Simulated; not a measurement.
Computed with DFT PBE, scalar-relativistic, plane waves, PAW. All cells share a 420 eV cutoff and Γ-centred k meshes spaced at most about 0.3 Å⁻¹ (2π included). No spin polarisation in the final relaxations.

All energies are static (0 K, no zero-point motion).

Compare these two cells of BeH2, each relaxed at this level.

1.

```xyz
6
Lattice="0.0000 3.2539 3.2539 3.2539 0.0000 3.2539 3.2539 3.2539 0.0000" Properties=species:S:1:pos:R:3 pbc="T T T"
Be    0.0000    0.0000    0.0000
Be    1.6270    1.6270    1.6270
H     0.8135    0.8135    0.8135
H     2.4404    2.4404    0.8135
H     2.4404    0.8135    2.4404
H     0.8135    2.4404    2.4404
```

2.

```xyz
18
Lattice="-4.1289 4.1289 2.3865 4.1289 -4.1289 2.3865 4.1289 4.1289 -2.3865" Properties=species:S:1:pos:R:3 pbc="T T T"
Be    0.0000    0.0000    2.3865
Be    4.1289    0.0000    1.1933
Be    2.0645    3.7605    1.7899
Be   -2.0645    4.4973    1.7899
Be    0.3684    2.0645    0.5966
Be   -0.3684    6.1934    0.5966
H     2.8792    4.4109    0.7729
H     1.2498   -0.2820    3.1595
H    -0.2820    1.2498    1.6136
H     4.4109    2.8792   -0.7729
H     5.3787    0.2820    0.4203
H     2.8792   -0.2820    0.4203
H     3.8469   -1.2498    1.9662
H     4.4109    1.2498    1.9662
H     1.1808    2.9481    1.1933
H     2.9481    2.9481    2.3865
H     1.1808    1.1808    0.0000
H    -1.1808    5.3097    1.1933
```

**Question.** Which is lower in energy, and by how much?

**Answer.** Cell 1 is lower, by 65 meV/atom. Cell 1 has the beta-cristobalite type, space group Fd-3m (No. 227), 11.5 Å³/atom and a gap of 6.72 eV on its mesh; cell 2 has space group I4_122 (No. 98), 9.0 Å³/atom and a gap of 4.33 eV. The lower one is the more open, so pressure narrows the difference. In cell 1, around Be lie 4 H at 1.41 Å; H is surrounded by 2 Be at 1.41 Å. In cell 2, around Be on a site of symmetry 222 lie 4 H at 1.50 Å; Be on a site of symmetry 2 is surrounded by 2 H at 1.34 Å and 2 H at 1.46 Å; H on a site of symmetry 1 is surrounded by 2 Be at 1.46–1.50 Å; 1 more site not described. Both come from invented guesses. A third cell relaxed alike, in Cc, lies 51 meV/atom below the lower of the two; the Fd-3m cell fell into it when its atoms were moved at random. The part of the Crystallography Open Database at hand lists BeH2 in space group No. 72, which no cell shown has.

Kohn–Sham gaps at this level usually fall short of measured ones. With hydrogen, zero-point motion can shift such differences by 10 meV/atom or more. Cells relaxed within their symmetry can be saddle points; a later kick test found a lower structure for BeH2 Fd-3m.

Cost: 3 of the runs behind this (PBE cell relaxation; inputs of 6 to 18 atoms) needed 2.1 to 80 s of wall time each, on one thread of Arm Neoverse N1 or Arm Neoverse V1. Launch command: `dft run input.yaml --threads 1 --pin off --max-ram 2560MiB --backend cpu --events-out ev --progress --plain --runs-dir out`. The hosts were shared with other jobs. The program was a development build.
